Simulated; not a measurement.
# Mg started on an O site in rocksalt MgO, 64 atoms, charge +3

All numbers come from an electronic-structure code (PAW, plane waves, no spin–orbit coupling) at the single k point (¼, ¼, ¼) without its symmetry partners. The atoms were relaxed with PBEsol in a fixed cell; other functionals are single points on those atoms unless said otherwise. The valence top and gap of the host come from its small cell on a dense mesh, with the band extrema sought between the mesh points, lined up by the mean potential, PBEsol gap 4.62 eV, HSE06 gap 6.46 eV. The charge correction uses an assumed dielectric constant of 9.8.

Relaxed structure:

```xyz
64
Lattice="8.4288 0.0000 0.0000 0.0000 8.4288 0.0000 0.0000 0.0000 8.4288" Properties=species:S:1:pos:R:3 pbc="T T T"
O     2.0962    8.4049    0.0285
O     2.0989    0.0996    4.2262
O     2.0975    4.2073    8.3327
O     6.3082    8.4177    0.0160
O     6.2954    8.4047    4.2280
O     6.2954    4.2059    0.0286
O     6.4186    4.2084    4.2266
O     0.0027    2.1124    0.0112
O     0.0237    2.1331    4.2173
O     8.4238    6.2981    0.0253
O     8.4115    6.3143    4.2395
O     4.1888    2.1044    0.0254
O     4.2047    2.0921    4.2399
O     4.1931    6.3028    0.0098
O     4.1205    6.2302    4.2339
O     8.4240    8.4083    2.1346
O     0.0024    8.4227    6.3219
O     8.4089    4.1929    2.1201
O     0.0240    4.2160    6.2997
O     4.1927    8.4234    2.1321
O     4.1893    8.4083    6.3283
O     4.1252    4.1994    2.1971
O     4.2046    4.1939    6.3443
O     2.0833    2.0900    2.1200
O     2.1065    2.1333    6.2998
O     2.0896    6.2341    2.1981
O     2.0848    6.3143    6.3439
O     6.2987    2.1044    2.1346
O     6.3130    2.1122    6.3217
O     6.3140    6.3025    2.1320
O     6.2989    6.2986    6.3285
Mg    2.9081    5.0166    3.4092
Mg    8.4037    8.4171    0.0162
Mg    8.3525    0.0561    4.2248
Mg    8.3507    4.2088    8.3756
Mg    8.3514    4.2058    4.2275
Mg    4.2153    0.0008    0.0040
Mg    4.2169    0.0085    4.2349
Mg    4.2165    4.1990    8.4266
Mg    4.6118    3.9710    4.4671
Mg    2.0991    2.0316    8.3757
Mg    2.0963    2.0324    4.2277
Mg    2.0893    6.3263    8.4261
Mg    1.8622    6.7210    4.4657
Mg    6.3076    2.0843    0.0162
Mg    6.3754    2.0328    4.2249
Mg    6.3202    6.3250    0.0040
Mg    6.3280    6.3266    4.2350
Mg    2.0892    0.0071    2.1070
Mg    2.0993    0.0566    6.4011
Mg    1.8550    3.9653    1.7087
Mg    2.0967    4.2061    6.4003
Mg    6.3201    0.0007    2.1088
Mg    6.3081    8.4176    6.3493
Mg    6.3259    4.1987    2.1072
Mg    6.3759    4.2089    6.4015
Mg    8.3742    2.0550    2.1081
Mg    8.4179    2.0986    6.3346
Mg    8.3967    6.3156    2.1180
Mg    8.3759    6.3257    6.3771
Mg    4.2058    2.0776    2.1180
Mg    4.2161    2.0564    6.3775
Mg    4.3246    6.4339    1.9995
Mg    4.2061    6.3157    6.3571
```

Chemical potentials μ are those of reference phases of the elements at zero temperature by the same functional (the usual solids, diamond for C, grey Sn, and the molecules H2, N2, O2, F2, Cl2, Br2 and S8).

```
functional  E(defect) − E(host) − Σ nμ + q·E_VBM (eV)  monopole (eV)  alignment (eV)  formation energy at E_F = VBM (eV)  moment (μB)             wall time, shared host
    PBEsol                                       4.00           2.23           -0.57                                5.66          1.0  12 s on NVIDIA GB300 (relaxation)
     HSE06                                       0.98           2.23           -0.50                                2.71          1.0               28 s on NVIDIA GB300
```

Task: How does the monopole term follow by hand for this cubic cell?

Result: q²·α·e²/(4πε₀)/(2εL) with the Madelung constant α = 2.837 and e²/4πε₀ = 14.40 eV·Å: 9 × 2.837 × 14.40 / (2 × 9.8 × 8.429) = 2.23 eV.

HSE06 one-electron levels near the gap (the ten most localised at most), from the host's valence top, not corrected for the charge's images:

```tsv
level (eV)	spin	filling	atoms sharing it	element of the atom with most weight
-0.20	up	1.00	16.6	O
-0.18	up	1.00	14.3	O
-0.18	down	1.00	18.9	O
-0.18	up	1.00	22.8	spread
-0.17	down	1.00	13.4	O
-0.16	down	1.00	22.8	spread
-0.07	up	1.00	21.5	spread
-0.06	down	1.00	22.0	spread
1.70	up	1.00	9.1	Mg
4.05	down	0.00	8.8	Mg
```

All elements are taken at their own reference at once; growth conditions shift these energies, within the limits that competing phases set.

One k point and a cell of this size can leave errors of several tenths of an eV in such numbers.
